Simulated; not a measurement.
# LaS (rocksalt): exact exchange against the cheap answer, part 3 of 3

Aim: see how the gap and pressure of LaS (rocksalt) move with the amount and range of exact exchange, and what each run costs.

DFT at several levels, plane waves, PAW.

## 4. PBE0 form (fraction 0.5)

input.yaml reads:

```yaml
crystal:
  lattice:
    - [0.0, 2.9210009391, 2.9210009391]
    - [2.9210009391, 0.0, 2.9210009391]
    - [2.9210009391, 2.9210009391, 0.0]
  atoms:
    - { symbol: La, position: [0.5, 0.5, 0.5] }
    - { symbol: S, position: [0.0, 0.0, 0.0] }
basis:
  ecutwfc: 420
  ecutrho_ratio: 4
kpoints:
  mp_grid: { grid: [6, 6, 6] }
hamiltonian:
  xc: { exchange: pbe, correlation: pbe, exx: { coeff: 0.5 } }
scf:
  occupations: { method: gaussian, width: 0.05 }
  n_extra_bands: 9
output:
  forces: true
  stress: true
  eigenvalues: true
  populations: true
  hubbard: { sites: [{ species: La, l: f }] }
  dos: { projected: true, de: 0.02 }
  write_density: true
  write_potential: true
  elf: true
  volumetric_format: npy
```

Started as:

```sh
$ dft run input.yaml --threads 4 --pin off --max-ram 6144MiB --backend cpu --events-out ev --progress --plain --runs-dir out
```

Standard output, cut to the lines that bear on the results:

```text
Warning: output.stress: scf.convergence.dr2_threshold = 1e-7 eV (the SCF's general default) is looser than the 2e-10 eV advised for a printed stress (1e-10 eV for each atom of the cell: 2). What an SCF threshold leaves in a stress goes as its square root, and in the free energy as the [...]
Warning: output.stress: scf.exx.energy_threshold = 1e-6 eV is looser than the 2e-8 eV advised for a stress under a hybrid functional (1e-8 eV for each atom of the cell: 2). Every SCF of the exchange loop can meet its threshold on dr2 while the loop round them stops early: no threshold on [...]
Warning: RAYON_NUM_THREADS=4 ignored (pool sized by the plan → 4); use --threads N
[...]
  P = ⅓ Tr σ = -0.1975 GPa (-1.975 kbar)
--- Band table (eV; the first three rows and the last of 16) ---
  k-point 0: bands = ["-27.6280", "-8.8319", "-8.8319", "-8.8319", "-6.5152", "6.5926", "6.5926", "6.5926", "12.9475", "12.9475", "12.9475", "14.4785", "14.4785", "14.8632", "16.7773", "19.1387", "19.1387", "19.1387"]
[...]
--- Löwdin populations: 2 sites ---
  site symbol       q [e]
     0     La     10.6426
     1      S      6.2835
  spilling = 0.004345 (of n_electrons = 17.000000)
--- Occupation matrices: 1 shell (Löwdin-built; ε = 2.00e-2, provisional) ---
  La0 f_4F: site group Oh (m-3m)
  La0 f_4F -      Tr n = 0.0661  λ = 0.006 0.006 0.006 0.006 0.014 0.014 0.014  [7× z3 0.14 (T1u 0.43) T1u(0.43)]
  Tr n, λ and their labels are of the run-group-symmetrised matrices; stabiliser: 96 of 96 elements of G0×{1,Θ} (closed), max defect 6.3e-17 at τ = 4.2e-3
```

Wall time 22 s (4 threads of Arm Neoverse V1, shared host); peak memory 1.6 GiB.

Read off: volume 24.923 Å³/atom, pressure -0.20 GPa, a metal on this mesh.

The density of states, summed over windows 1 eV wide (Fermi level at zero):

| from | to | total | La 5d | La 4f | S 3p |
| --- | --- | --- | --- | --- | --- |
| -7 | -6 | 1.31 | 0.16 | 0.03 | 1.06 |
| -6 | -5 | 0.00 | 0.00 | 0.00 | 0.00 |
| -5 | -4 | 0.00 | 0.00 | 0.00 | 0.00 |
| -4 | -3 | 0.05 | 0.05 | 0.00 | 0.00 |
| -3 | -2 | 0.24 | 0.21 | 0.01 | 0.02 |
| -2 | -1 | 0.37 | 0.30 | 0.02 | 0.03 |
| -1 | 0 | 0.54 | 0.41 | 0.04 | 0.04 |
| 0 | 1 | 0.65 | 0.48 | 0.05 | 0.05 |
| 1 | 2 | 0.61 | 0.44 | 0.05 | 0.03 |
| 2 | 3 | 1.48 | 1.06 | 0.15 | 0.07 |
| 3 | 4 | 2.14 | 1.34 | 0.28 | 0.14 |
| 4 | 5 | 3.11 | 1.53 | 0.80 | 0.15 |

Below -7 eV the file holds 4.7 more states, down to its end at -10 eV.

The projection uses the shells of the potentials' files: it has no valence p orbitals on La, so such weight is missing from the shares.

Axes a, b and c in the maps are those of this run's conventional cell (a, b, c = 5.842, 5.842, 5.842 Å).

Density in a lattice plane of the grid's cell (edges 5.84 and 5.84 Å, at 0.000 of the third edge), which holds La and S.

Ten even steps from '0' (-0.06 e/Å³) to '9' (1.64 e/Å³):
```
356532124899899842123565
765421113689998631112456
443211111346664311111234
221110001122222110001112
111100000111111100000111
222110001112221110001122
664311111234443211111346
998631112456765421113689
899842123565356532124899
789852123662026632125898
899842123565356532124899
998631112456765421113689
664311111234443211111346
222110001112221110001122
111100000111111100000111
221110001122222110001112
443211111346664311111234
765421113689998631112456
356532124899899842123565
026632125898789852123662
```
Columns run along the first of these edges and rows up along the second, over one cell in 24 and 20 even steps from the bottom left corner. Atoms in the plane (fractional): La at (0.00, 0.50), La at (0.50, 0.00), S at (0.00, 0.00), S at (0.50, 0.50).

ELF in the same plane.

Ten even steps from ' ' (0.01) to '@' (0.85):
```
::==%%@@@@++::--%%@@##--..--%%@@%%--::++@@@@%%==
%%@@@@@@@@++..::**@@@@@@%%@@@@@@**::..++@@@@@@@@
@@@@@@@@##==....--**%%@@@@@@%%**--....==##@@@@@@
####**++==::..    ..--======--..    ..::==++**##
::::........  ........::::::........  ........::
====--..    ..::==++**######**++==::..    ..--==
@@@@%%**--....==##@@@@@@@@@@@@@@##==....--**%%@@
%%@@@@@@**::..++@@@@@@@@%%@@@@@@@@++..::**@@@@@@
..--##@@%%--::++@@@@%%==::==%%@@@@++::--%%@@%%--
  ..++@@%%--::**@@@@**..  ..**@@@@**::--%%@@++..
..--%%@@%%--::++@@@@%%==::==%%@@@@++::--%%@@##--
%%@@@@@@**::..++@@@@@@@@%%@@@@@@@@++..::**@@@@@@
@@@@%%**--....==##@@@@@@@@@@@@@@##==....--**%%@@
====--..    ..::==++**######**++==::..    ..--==
::::........  ........::::::........  ........::
####**++==::..    ..--======--..    ..::==++**##
@@@@@@@@##==....--**%%@@@@@@%%**--....==##@@@@@@
%%@@@@@@@@++..::**@@@@@@%%@@@@@@**::..++@@@@@@@@
::==%%@@@@++::--%%@@%%--..--##@@%%--::++@@@@%%==
  ..**@@@@**::--%%@@++..  ..++@@%%--::**@@@@**..
```
Columns run along the first of these edges and rows up along the second, over one cell in 24 and 20 even steps from the bottom left corner. Atoms in the plane (fractional): La at (0.00, 0.50), La at (0.50, 0.00), S at (0.00, 0.00), S at (0.50, 0.50).

Both are smooth fields of the valence electrons: close to the nuclei they are not physical.

The highest ELF values outside the cores: 0.86 in the shell around S, 0.8 Å from S.

## 5. r²SCAN50

input.yaml, as its differences from that of step 4:

```diff
@@ -9,3 +9,3 @@
 basis:
-  ecutwfc: 420
+  ecutwfc: 500
   ecutrho_ratio: 4
@@ -14,3 +14,3 @@
 hamiltonian:
-  xc: { exchange: pbe, correlation: pbe, exx: { coeff: 0.5 } }
+  xc: r2scan50
 scf:
@@ -25,5 +25 @@
   dos: { projected: true, de: 0.02 }
-  write_density: true
-  write_potential: true
-  elf: true
-  volumetric_format: npy
```

Started as:

```sh
$ dft run input.yaml --threads 4 --pin off --max-ram 6144MiB --backend cpu --events-out ev --progress --plain --runs-dir out
```

Standard output:

```text
Warning: output.stress: scf.convergence.dr2_threshold = 1e-7 eV (the SCF's general default) is looser than the 2e-10 eV advised for a printed stress (1e-10 eV for each atom of the cell: 2). What an SCF threshold leaves in a stress goes as its square root, and in the free energy as the threshold itself, and one threshold admits the most on a small cell: of the crystals measured, under no hybrid functional and no lock of the moments, on runs that ended without the residual-converged pass, on stresses that held no estimate of that error, the worst erred by over 100 MPa in a component at 1e-7 eV an atom and by under 5 at 1e-10. Set scf.convergence.dr2_threshold to 2e-10 eV or tighter. The threshold is an SCF's pass mark: one that does not reach it within its budget of iterations ends unconverged, or closes short of it on a stop that the run arms, and scf.convergence.dr2_threshold's page says what that costs each kind of run
Warning: output.stress: scf.exx.energy_threshold = 1e-6 eV is looser than the 2e-8 eV advised for a stress under a hybrid functional (1e-8 eV for each atom of the cell: 2). Every SCF of the exchange loop can meet its threshold on dr2 while the loop round them stops early: no threshold on dr2 bounds what that leaves in the stress. Set scf.exx.energy_threshold to 2e-8 eV or tighter. The threshold is the loop's pass mark: a loop that does not reach it within its budget of cycles ends unconverged, and scf.exx.energy_threshold's page has the law
Warning: RAYON_NUM_THREADS=4 ignored (pool sized by the plan → 4); use --threads N
La: projections on atomic orbitals take those of the free atom [Kr 4d10] 4f0 5s2 5p6 5d1 6s2, of charge +0.00 (hamiltonian.pseudopotentials.projection_atoms); the dataset's partial waves leave at most 1.9e-5 of an orbital's norm unspanned inside its sphere
scf.n_extra_bands = 9 over 9 filled bands (N_el = 17.0): the run solves 18 bands
[... 2 set-up lines as earlier in the session ...]
Pseudopotential: La, paw, valence charge 11, recommended cutoff 500 eV (meta_gga), La.paw
Pseudopotential: S, paw, valence charge 6, recommended cutoff 500 eV (meta_gga), S.paw
Functional definition: r2SCAN50
  parameter a = 0.5
  parameter k0 = 0.174
  parameter k1 = 0.065
  parameter a1 = 4.9479
  exchange = (1 - a)*r2scan_x(k0 = k0, k1 = k1, a1 = a1) + a*exact_x
  correlation = r2scan_c
Crystal: 2 atoms, lattice volume = 49.845 Å³
Basis set: ecut = 500 eV, 1243 PW (Γ), exchange–correlation on 128×128×128 points (64 copies of the dense FFT grid, shifted against one another)
Bands: 18, of which v1, the nominal top of the filled ones, is band 9 counted from 1 (8 counted from 0)
[... 2 set-up lines as earlier in the session ...]
k-points: 16 of 216
[... 5 set-up lines as earlier in the session ...]
PAW one-centre angular grid: La, 974 points (default); XC on 160 Gauss nodes
PAW one-centre angular grid: S, 302 points (default); XC on 160 Gauss nodes
[... 2 set-up lines as earlier in the session ...]
Functional: x = r2scan, c = r2scan; τ floored in thin density (d = 2e-4 eV/Å³), warm-up for x = 0.5 r2scan + 0.5 exact, c = r2scan; τ floored in thin density (d = 2e-4 eV/Å³)
SCF iter   1: F=—  HF=-7175.332976 eV  |F-HF|=—  |Δ(HF+E_count)|=         —  Δρ=9.34e-3  dr2=5.23e-2  dr2_τ=1.02e-2  ethr=1.77e-3  ⟨swp⟩=6.5  Hψ=1348  notcnv=0
preconditioner: auto → Kerker (q_TF=auto, 2.280 Å⁻¹)  [metal: Δε(μ)=0.027 eV  Ē_g=13.415 eV  σ=0.050 eV  W_gap=0.28  n_scr=14 (ndim 8)  ℏωp=20.4 eV  f_vac=0.000  D(μ)=2.09/eV (n_scr^D=14)]
SCF iter   2: F=—  HF=-7175.387831 eV  |F-HF|=—  |Δ(HF+E_count)|=   5.49e-2  Δρ=4.99e-3  dr2=1.67e-2  dr2_τ=4.80e-4  ethr=3.07e-4  ⟨swp⟩=5.2  Hψ=858  notcnv=0  defer=3
preconditioner: auto → none  [insulator: Δε(μ)=0.505 eV  Ē_g=13.326 eV  σ=0.050 eV  W_gap=0.52  n_scr=14 (ndim 8)  ℏωp=20.4 eV  f_vac=0.000  D(μ)=2.27/eV (n_scr^D=14)]
SCF iter   3: F=—  HF=-7175.384750 eV  |F-HF|=—  |Δ(HF+E_count)|=   3.08e-3  Δρ=2.31e-3  dr2=5.00e-3  dr2_τ=2.26e-4  ethr=9.80e-5  ⟨swp⟩=5.0  Hψ=1020  notcnv=0
iter 4 solved again at ethr=5.45e-7 eV; its pass at ethr=2.94e-5 eV (dr2=9.26e-5 eV) is discarded
SCF iter   4: F=—  HF=-7175.383308 eV  |F-HF|=—  |Δ(HF+E_count)|=   1.44e-3  Δρ=3.82e-4  dr2=9.09e-5  dr2_τ=3.20e-6  ethr=5.45e-7  ⟨swp⟩=2.8  Hψ=1142  notcnv=0
SCF iter   5: F=—  HF=-7175.383304 eV  |F-HF|=—  |Δ(HF+E_count)|=   3.89e-6  Δρ=1.00e-4  dr2=6.72e-6  dr2_τ=2.72e-7  ethr=5.35e-7  ⟨swp⟩=3.6  Hψ=674  notcnv=0
SCF iter   6: F=—  HF=-7175.383305 eV  |F-HF|=—  |Δ(HF+E_count)|=   1.40e-6  Δρ=3.30e-5  dr2=9.50e-7  dr2_τ=1.72e-8  ethr=3.96e-8  ⟨swp⟩=3.0  Hψ=465  notcnv=0
SCF iter   7: F=—  HF=-7175.383305 eV  |F-HF|=—  |Δ(HF+E_count)|=   7.78e-8  Δρ=5.29e-6  dr2=9.37e-9  dr2_τ=2.58e-9  ethr=5.59e-9  ⟨swp⟩=4.1  Hψ=576  notcnv=0
SCF iter   8: F=—  HF=-7175.383305 eV  |F-HF|=—  |Δ(HF+E_count)|=   1.53e-8  Δρ=2.07e-6  dr2=2.17e-9  dr2_τ=2.36e-10  ethr=5.51e-11  ⟨swp⟩=4.4  Hψ=638  notcnv=0
SCF iter   9: F=—  HF=-7175.383305 eV  |F-HF|=—  |Δ(HF+E_count)|=  5.64e-11  Δρ=1.21e-6  dr2=1.23e-9  dr2_τ=4.05e-11  ethr=1.28e-11  ⟨swp⟩=3.4  Hψ=461  notcnv=0
[... 1 line left out ...]
SCF 1 converged in 10 iterations: F = -7175.383305 eV  dr2 = 2.21e-11
[... 2 set-up lines as earlier in the session ...]
Functional: x = 0.5 r2scan + 0.5 exact, c = r2scan; τ floored in thin density (d = 2e-4 eV/Å³)
Frozen-core exchange: fock
[... 2 lines left out ...]
preconditioner: auto → Kerker (q_TF=auto, 2.280 Å⁻¹)  [metal: Δε(μ)=0.038 eV  Ē_g=12.214 eV  σ=0.050 eV  W_gap=0.41  n_scr=14 (ndim 8)  ℏωp=13.9 eV  f_vac=0.000  D(μ)=1.80/eV (n_scr^D=14)]
[... 5 lines left out ...]
SCF 2 converged in 6 iterations: F = -7174.865657 eV  dr2 = 4.15e-8
hybrid outer 1: dexx = +4.091e-2 eV, tail = 5.14e-2 eV
Frozen-core exchange: fock
[... 1 line left out ...]
preconditioner: auto → none  [insulator: Δε(μ)=0.301 eV  Ē_g=11.803 eV  σ=0.050 eV  W_gap=0.92  n_scr=14 (ndim 8)  ℏωp=13.9 eV  f_vac=0.000  D(μ)=0.48/eV (n_scr^D=0)]
[... 4 lines left out ...]
SCF 3 converged in 5 iterations: F = -7174.918286 eV  dr2 = 2.18e-9
  Residual-converged pass: ⟨swp⟩=3.9  Hψ=613  notcnv=0  max |occ|·‖R‖ = 2.2e-6 eV (tolerance 2.4e-6 eV)  dr2=2.23e-9  dr2_τ=2.18e-10  dr2_onsite=8.78e-10  max |Δocc| = 1.4e-24
hybrid outer 2: dexx = +4.325e-3 eV, tail = 1.84e-3 eV, Δε = 2.14e-1 eV (about 5.97e-2 eV left of the loop's levels)
Frozen-core exchange: fock
[... 1 line left out ...]
preconditioner: auto → none  [insulator: Δε(μ)=0.575 eV  Ē_g=11.751 eV  σ=0.050 eV  W_gap=0.92  n_scr=14 (ndim 8)  ℏωp=13.9 eV  f_vac=0.000  D(μ)=0.48/eV (n_scr^D=0)]
SCF iter   2: F=—  HF=-7174.923087 eV  |F-HF|=—  |Δ(HF+E_count)|=   1.57e-5  Δρ=3.36e-5  dr2=2.45e-5  dr2_τ=8.43e-8  ethr=2.56e-7  ⟨swp⟩=3.7  Hψ=521  notcnv=0
SCF iter   3: F=-7174.923258 eV  HF=-7174.923261 eV  |F-HF|=2.41e-6  |Δ(HF+E_count)|=   1.74e-4  Δρ=8.64e-5  dr2=6.37e-6  dr2_τ=6.83e-8  ethr=2.34e-9  ⟨swp⟩=6.8  Hψ=1320  notcnv=0  defer=4
SCF 4 stopped early in 3 iterations: F = -7174.923258 eV  dr2 = 6.37e-6
hybrid outer 3: dexx = +2.212e-4 eV, tail = 1.01e-4 eV, Δε = 1.72e-1 eV (about 2.11e-2 eV left of the loop's levels)
Frozen-core exchange: fock
SCF iter   1: F=—  HF=-7174.923087 eV  |F-HF|=—  |Δ(HF+E_count)|=         —  Δρ=2.66e-5  dr2=1.17e-5  dr2_τ=5.79e-9  ethr=4.15e-7  ⟨swp⟩=6.5  Hψ=921  notcnv=0
preconditioner: auto → none  [insulator: Δε(μ)=0.576 eV  Ē_g=11.727 eV  σ=0.050 eV  W_gap=0.92  n_scr=14 (ndim 8)  ℏωp=13.9 eV  f_vac=0.000  D(μ)=0.48/eV (n_scr^D=0)]
SCF iter   2: F=—  HF=-7174.923087 eV  |F-HF|=—  |Δ(HF+E_count)|=   1.12e-7  Δρ=9.77e-6  dr2=1.14e-5  dr2_τ=1.74e-9  ethr=2.29e-9  ⟨swp⟩=3.8  Hψ=575  notcnv=0
SCF iter   3: F=—  HF=-7174.923268 eV  |F-HF|=—  |Δ(HF+E_count)|=   1.81e-4  Δρ=1.63e-5  dr2=2.20e-7  dr2_τ=3.27e-9  ethr=1.07e-10  ⟨swp⟩=6.7  Hψ=1318  notcnv=0  defer=15  reapply=1
SCF iter   4: F=—  HF=-7174.923268 eV  |F-HF|=—  |Δ(HF+E_count)|=   3.47e-8  Δρ=2.31e-6  dr2=1.25e-7  dr2_τ=4.44e-10  ethr=1.07e-10  ⟨swp⟩=3.3  Hψ=680  notcnv=0
SCF iter   5: F=—  HF=-7174.923269 eV  |F-HF|=—  |Δ(HF+E_count)|=   9.18e-7  Δρ=5.13e-6  dr2=1.28e-8  dr2_τ=3.34e-10  ethr=1.52e-11  ⟨swp⟩=7.2  Hψ=1304  notcnv=0  defer=17  reapply=2
SCF iter   6: F=-7174.923269 eV  HF=-7174.923269 eV  |F-HF|=9.64e-11  |Δ(HF+E_count)|=   3.86e-9  Δρ=5.28e-7  dr2=1.87e-9  dr2_τ=3.98e-11  ethr=1.52e-11  ⟨swp⟩=4.2  Hψ=663  notcnv=0  defer=2
SCF 5 converged in 6 iterations: F = -7174.923269 eV  dr2 = 1.87e-9
  Residual-converged pass: ⟨swp⟩=2.7  Hψ=473  notcnv=0  max |occ|·‖R‖ = 2.4e-6 eV (tolerance 2.4e-6 eV)  dr2=1.88e-9  dr2_τ=4.54e-11  dr2_onsite=1.00e-11  max |Δocc| = 4.4e-16
hybrid outer 4: dexx = +1.400e-6 eV, tail = 2.53e-7 eV, Δε = 3.18e-3 eV (about 2.66e-4 eV left of the loop's levels)
Frozen-core exchange: fock
SCF iter   1: F=—  HF=-7174.923269 eV  |F-HF|=—  |Δ(HF+E_count)|=         —  Δρ=1.06e-6  dr2=4.52e-10  dr2_τ=4.21e-11  ethr=7.84e-10  ⟨swp⟩=7.9  Hψ=1047  notcnv=0
preconditioner: auto → none  [insulator: Δε(μ)=0.576 eV  Ē_g=11.717 eV  σ=0.050 eV  W_gap=0.92  n_scr=14 (ndim 8)  ℏωp=13.9 eV  f_vac=0.000  D(μ)=0.48/eV (n_scr^D=0)]
SCF iter   2: F=-7174.923269 eV  HF=-7174.923269 eV  |F-HF|=2.73e-12  |Δ(HF+E_count)|=  1.17e-10  Δρ=2.05e-7  dr2=1.08e-10  dr2_τ=1.25e-12  ethr=2.08e-12  ⟨swp⟩=3.3  Hψ=507  notcnv=0
SCF 6 converged in 2 iterations: F = -7174.923269 eV  dr2 = 1.08e-10
  Residual-converged pass: ⟨swp⟩=2.9  Hψ=447  notcnv=0  max |occ|·‖R‖ = 2.4e-6 eV (tolerance 2.4e-6 eV)  dr2=1.10e-10  dr2_τ=1.54e-12  dr2_onsite=5.99e-12  max |Δocc| = 1.0e-16
hybrid outer 5: dexx = +4.841e-10 eV, tail = 2.40e-10 eV, Δε = 3.64e-5 eV (about 9.89e-6 eV left of the loop's levels), ΔF = 6.84e-30 eV/Å (tail inf)
hybrid SCF converged: 5 outer / 22 inner (+10 warm-up), last move |dexx| = 4.84e-10 eV, tail = 2.40e-10 eV
Stability not checked: this state was not tested for a lower state beside it, because the functional holds exact exchange (a hybrid, or Hartree-Fock), whose exchange loop this test does not read (fock_operator; see scf.lower_state_search)
Free energy (F): -7174.923269 eV
Frozen-core exchange: fock
Harris-Foulkes:  -7174.923269 eV  (|F-HF|=2.73e-12)
Internal energy: -7174.922666 eV  (E = F + TS)
E sigma→0 (E₀):  -7174.922968 eV
Entropy (-TS):   -0.000602 eV (-0.301 meV/atom)
Fermi energy:    12.908692 eV
--- Per-component energies (eV) ---
  E_band       = -81.508415
  E_kinetic    = 300.606533
  E_local      = -378.840268  (includes V_loc(G=0)·N_el)
  E_nonlocal   = 120.186422
  E_hartree    = 119.942627
  E_xc         = -125.248692
  E_vxc        = -135.459113  (∫ρ·V_xc dr)
  E_exx        = -80.637379  (= α·E_x^exact, valence–valence)
  E_paw        = -6066.089347  (= ΣΔE_a)
  E_vpaw       = -69.940879  (= ΣTr[D̂ρ^β])
  E_aug_tail   = 0.000001  (compensation charges beyond the density's cutoff)
  E_vtau       = 3.328338  (kinetic-family band-sum trace: ∫τ·v_τ [+ j·A + Jᵃ·Aᵃ] dr)
  E_ewald      = -1064.405191
  E_core_change = -0.437371  (= ΣΔE_core)
  E_smearing   = -0.000602  (= −TS)
  E_closure    = 0.000000  (closes the sum)
  Σ components = -7174.923269   (vs F -7174.923269, Δ=0.00e0)
--- Forces (eV/Å), atoms counted from 1 ---
  atom   1  La     0.00000000     0.00000000    -0.00000000
  atom   2  S     -0.00000000     0.00000000    -0.00000000
  max |Σ_I F_I| component: 8.48e-30 eV/Å
--- Stress (GPa, compression-positive) ---
        0.650701       0.000000      -0.000000
        0.000000       0.650701       0.000000
       -0.000000      -0.000000       0.650701
  P = ⅓ Tr σ = 0.6507 GPa (6.507 kbar)
--- Band table (eV; the first three rows and the last of 16) ---
  k-point 0: bands = ["-27.9671", "-8.9859", "-8.9859", "-8.9859", "-6.6057", "6.5984", "6.5984", "6.5984", "13.0543", "13.0543", "13.0543", "14.5994", "14.5994", "15.0658", "16.9528", "19.3214", "19.3214", "19.3214"]
  k-point 1: bands = ["-27.9400", "-9.5780", "-8.9957", "-8.9957", "-5.9242", "5.5848", "5.9909", "5.9909", "12.3816", "13.6949", "13.6949", "15.7389", "15.7389", "16.2965", "17.9104", "19.2512", "19.2512", "19.3297"]
  k-point 2: bands = ["-27.8884", "-10.3738", "-9.0237", "-9.0237", "-4.9407", "4.0309", "5.0661", "5.0661", "13.9071", "15.2827", "15.2827", "17.7997", "17.9390", "17.9390", "18.8155", "18.8155", "18.8998", "19.3463"]
  k-point 15: bands = ["-27.8282", "-9.7626", "-9.6194", "-9.4848", "-5.8275", "5.1088", "5.7827", "5.9500", "11.0864", "15.5937", "17.0554", "17.9857", "18.5098", "18.5477", "18.7289", "19.0992", "19.1286", "19.2872"]
--- Löwdin populations: 2 sites ---
  site symbol       q [e]
     0     La     10.6329
     1      S      6.2932
  spilling = 0.004349 (of n_electrons = 17.000000)
--- Occupation matrices: 1 shell (Löwdin-built; ε = 2.00e-2, provisional) ---
  La0 f_4F: site group Oh (m-3m)
  La0 f_4F -      Tr n = 0.0658  λ = 0.006 0.006 0.006 0.006 0.014 0.014 0.014  [7× z3 0.14 (T1u 0.43) T1u(0.43)]
  Tr n, λ and their labels are of the run-group-symmetrised matrices; stabiliser: 96 of 96 elements of G0×{1,Θ} (closed), max defect 6.2e-17 at τ = 4.2e-3
```

Run time: 27 s. Hardware: 4 threads of Arm Neoverse V1, shared host; peak memory 1.9 GiB.

This gives: volume 24.923 Å³/atom, pressure 0.65 GPa, metallic.

Counts of states by energy window, in eV from the Fermi level:

| from | to | total | La 5d | La 4f | S 3p |
| --- | --- | --- | --- | --- | --- |
| -7 | -6 | 0.95 | 0.11 | 0.03 | 0.77 |
| -6 | -5 | 0.00 | 0.00 | 0.00 | 0.00 |
| -5 | -4 | 0.00 | 0.00 | 0.00 | 0.00 |
| -4 | -3 | 0.06 | 0.05 | 0.00 | 0.00 |
| -3 | -2 | 0.24 | 0.21 | 0.01 | 0.02 |
| -2 | -1 | 0.37 | 0.30 | 0.02 | 0.03 |
| -1 | 0 | 0.54 | 0.41 | 0.04 | 0.04 |
| 0 | 1 | 0.65 | 0.47 | 0.05 | 0.05 |
| 1 | 2 | 0.60 | 0.44 | 0.05 | 0.03 |
| 2 | 3 | 1.45 | 1.04 | 0.14 | 0.06 |
| 3 | 4 | 2.10 | 1.34 | 0.27 | 0.14 |
| 4 | 5 | 3.06 | 1.54 | 0.76 | 0.15 |

Below -7 eV the file holds 5.1 more states, down to its end at -10 eV.

The projection uses the shells of the potentials' files: it has no valence p orbitals on La, so such weight is missing from the shares.

## 6. All levels side by side

The summary covers parts 1 to 3.

| level | exact exchange | gap on the mesh (eV) | change of gap (eV) | pressure (GPa) | wall time | CPU time |
| --- | --- | --- | --- | --- | --- | --- |
| PBE | 0.00 | metal | 0 | 1.7 | 0.54 s | 1.4 s |
| LC-ωPBE | by range | metal | 0 | -0.7 | 28 s | 98 s |
| PBE0 form (fraction 0.5) | 0.50 | metal | 0 | -0.2 | 22 s | 78 s |
| r²SCAN50 | 0.50 | metal | 0 | 0.7 | 27 s | 96 s |

Changes count from PBE. Times are on 4 threads of Arm Neoverse V1, shared host; the hybrid runs also made densities of states.

Every hybrid shown leaves the cell metallic on this mesh. The pressure spans -0.7 to 1.7 GPa, negative where a level wants a smaller cell on this coarse mesh, whose own error is in all of them. «metal» means no gap on the mesh; bands that overlap can still move apart without opening one. The median run with exact exchange took 67 times the CPU time of the cheap one. The cutoffs differ: 500 eV for r²SCAN50, 420 eV otherwise. Gaps are over this coarse mesh alone, and total energies of different levels can't be compared. Spin polarisation wasn't allowed in this run. The program warned that the SCF threshold is loose for the stress of this hybrid run. For a metal under a hybrid functional this mesh is coarse.
